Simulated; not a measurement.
Level of theory: DFT PBE, scalar-relativistic, plane waves, PAW. Settings: cutoff 420 eV, Γ-centred meshes spaced at most about 0.3 Å⁻¹ (2π included), Gaussian smearing. No spin polarisation in the final relaxations.

These are static total energies at zero pressure.

Two relaxed structures of BeSe:

A.

```cif
data_structure
_symmetry_space_group_name_H-M 'F-43m'
_symmetry_Int_Tables_number 216
_cell_length_a 9.7059
_cell_length_b 9.7059
_cell_length_c 9.7059
_cell_angle_alpha 90.000
_cell_angle_beta 90.000
_cell_angle_gamma 90.000
_cell_volume 914.33
loop_
_atom_site_label
_atom_site_type_symbol
_atom_site_symmetry_multiplicity
_atom_site_Wyckoff_symbol
_atom_site_fract_x
_atom_site_fract_y
_atom_site_fract_z
_atom_site_occupancy
Be1 Be 4 c 0.25000 0.25000 0.25000 1
Be2 Be 16 e 0.38766 0.38766 0.88766 1
Se1 Se 16 e 0.12094 0.37906 0.37906 1
Se2 Se 4 d 0.25000 0.25000 0.75000 1
```

B.

```cif
data_structure
_symmetry_space_group_name_H-M 'P4_32_12'
_symmetry_Int_Tables_number 96
_cell_length_a 6.3048
_cell_length_b 6.3048
_cell_length_c 3.5065
_cell_angle_alpha 90.000
_cell_angle_beta 90.000
_cell_angle_gamma 90.000
_cell_volume 139.38
loop_
_atom_site_label
_atom_site_type_symbol
_atom_site_symmetry_multiplicity
_atom_site_Wyckoff_symbol
_atom_site_fract_x
_atom_site_fract_y
_atom_site_fract_z
_atom_site_occupancy
Be1 Be 4 a 0.17044 0.17044 0.50000 1
Se1 Se 4 a 0.82789 0.17211 0.25000 1
```

Task: Which would you expect to be lower, and how large is the difference?

Result: A is lower, by 112 meV/atom. A has space group F-43m (No. 216), 22.9 Å³/atom and a gap of 2.57 eV on its mesh; B has space group P4_32_12 (No. 96), 17.4 Å³/atom and a gap of 2.11 eV. The lower one is the more open, so pressure narrows the difference. In A, Be on a site of symmetry -43m has 4 Se at 2.17 Å; around Be on a site of symmetry 3m lie 4 Se at 2.27–2.31 Å; Se on a site of symmetry 3m is surrounded by 4 Be at 2.17–2.27 Å; 1 more site not described. In B, around Be lie 4 Se at 2.25–2.33 Å; around Se lie 4 Be at 2.25–2.33 Å. Both come from invented guesses. The part of the Crystallography Open Database at hand lists BeSe in space group No. 216; sharing a group (F-43m) doesn't make a cell the listed structure.

Kohn–Sham gaps at this level usually fall short of measured ones. Cells relaxed within their symmetry can be saddle points.

Of two of the runs behind this (PBE cell relaxation; inputs of 8 to 10 atoms), the shorter took 22 s of wall time and the longer 69 s, on one thread of Arm Neoverse V1 or Arm Neoverse V2. Launch command: `dft run input.yaml --threads 1 --pin off --max-ram 2560MiB --backend cpu --events-out ev --progress --plain --runs-dir out`. The hosts were shared, and the program was a development build.
